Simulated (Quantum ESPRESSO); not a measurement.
Runs of Quantum ESPRESSO 7.5 on IrO2. Symmetry: Fm-3m, No. 225, cubic system. Conventional cell: a = 4.853 Å, b = 4.853 Å, c = 4.853 Å, α = 90.00°, β = 90.00°, γ = 90.00°. Around Ir (site symmetry m-3m) lie 8 O at 2.10 Å. O (site symmetry -43m) has 4 Ir at 2.10 Å as nearest neighbours. Measurements of this composition are mostly on another form, of space group No. 136.

```csv
level,U,gap on the mesh (eV),pressure (GPa),moment (μB)
PBEsol+U,Ir d U = 6 eV,none,4.4,0.01
PBEsol+U,Ir d U = 1 eV,none,7.5,0.00
PBEsol+U,Ir d U = 5 eV,none,(b),0.00
PBEsol+U,Ir d U = 4 eV,none,(a),0.00
PBEsol,-,none,8.2,0.00
PBEsol+U,Ir d U = 2 eV,none,(c),0.00
PBEsol+U,Ir d U = 3 eV,none,6.2,0.00
```

Alike in all rows: task single point; potentials or basis PseudoDojo 0.4.1 SR PBE standard; spin collinear, antiferromagnetic start; cell as given; k mesh 4 × 4 × 4; cutoff (eV) 1143; smearing gaussian 0.05 eV; the mesh is coarse, so values aren't converged.

Q: Fill in the values left out.

A: (a) 5.6; (b) 4.9; (c) 6.9.

Caveats: all runs use coarse meshes; the potentials were made for another functional, which shifts forces and pressure; the moment fell far below its start of 5 μB, so a state of higher moment may lie lower in energy (some runs).

A k mesh can miss the band edges, and the runs leave out spin-orbit coupling on Ir.

A gap of «none» marks a metal or a gap under the smearing width.

Wall time of the runs with 6 atoms in the input: PBEsol single point, 2.3 min; PBEsol+U single point (6 runs), 2.2 to 2.7 min each. They ran on 2 MPI ranks of Arm Neoverse V1. Launch command of the longest: `OMP_NUM_THREADS=1 mpirun -n 2 pw.x -nk 2 -in pw.in > pw.out`. Each time covers all that its run computed. The hosts were shared with other jobs.
